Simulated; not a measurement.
Level of theory: DFT PBE, scalar-relativistic, plane waves, PAW. All cells share a 420 eV cutoff and Γ-centred k meshes spaced at most about 0.3 Å⁻¹ (about 0.25 or finer for metals, 2π included). No spin polarisation in the final relaxations.

These are static total energies at zero pressure.

Two relaxed structures of MgZn3Te4:

A.

```xyz
8
Lattice="4.1175 0.0000 0.0000 0.0000 4.1175 0.0000 0.0000 0.0000 11.6876" Properties=species:S:1:pos:R:3 pbc="T T T"
Mg    2.0588    2.0588    0.0000
Zn    0.0000    0.0000    8.7234
Zn    0.0000    0.0000    2.9642
Zn    2.0588    2.0588    5.8438
Te    0.0000    0.0000    0.0000
Te    2.0588    2.0588    2.9923
Te    0.0000    0.0000    5.8438
Te    2.0588    2.0588    8.6953
```

B.

```xyz
8
Lattice="-2.9121 2.9121 5.8473 2.9121 -2.9121 5.8473 2.9121 2.9121 -5.8473" Properties=species:S:1:pos:R:3 pbc="T T T"
Mg    0.0000    0.0000    0.0000
Zn    0.0000    2.9121    2.9237
Zn    2.9121    0.0000    2.9237
Zn    0.0000    0.0000    5.8473
Te    0.0000    2.9121    0.0000
Te    2.9121    0.0000    0.0000
Te    0.0000    0.0000    2.9904
Te    0.0000    0.0000    8.7043
```

Problem. Which placement of the atoms is lower in energy, and by how much?

Solution. They are level within the accuracy (3 meV/atom apart, with A the lower in these runs). The two share one framework of sites and differ in which element sits where. A has Mg and Zn ordered on rock salt sites, space group P4/mmm (No. 123), 24.8 Å³/atom and no gap on its mesh; B has Mg and Zn ordered on rock salt sites, space group I4/mmm (No. 139), 24.8 Å³/atom and no gap. Counting Te atoms around Mg and Zn (those within 1.25 times the shortest such distance or 1.15 times the sum of covalent radii, 1.27 where that leaves under three), A and B both have Mg 6, Zn 6. In A, Mg has 6 Te at 2.91–2.99 Å; Zn on a site of symmetry 4mm is surrounded by 6 Te at 2.88–2.96 Å; Te on a site of symmetry 4/mmm is surrounded by 4 Mg at 2.91 Å and 2 Zn at 2.96 Å; 3 more sites not described. In B, Mg is surrounded by 6 Te at 2.91–2.99 Å; Zn on a site of symmetry -4m2 has 6 Te at 2.91–2.92 Å; Te on a site of symmetry mmm has 2 Mg at 2.91 Å and 4 Zn at 2.91–2.92 Å; 2 more sites not described. Both come from invented guesses. A third cell relaxed alike, in P-4m2, lies 247 meV/atom below the lower of the two.

The k mesh leaves some 4 meV/atom of noise in the energy of each metallic cell. Spin–orbit coupling, which can matter for Te, is left out. Cells relaxed within their symmetry can be saddle points.

Cost: 3 of the runs behind this (PBE cell relaxation; inputs of 8 atoms) took 4.1 to 12 min of wall time each, on one thread of Intel Xeon at 2.5 GHz (Skylake/Cascade Lake). Launch command: `dft run input.yaml --threads 1 --pin off --max-ram 2560MiB --backend cpu --events-out ev --progress --plain --runs-dir out`. The hosts were shared, so the times are rough. The program was a development build.
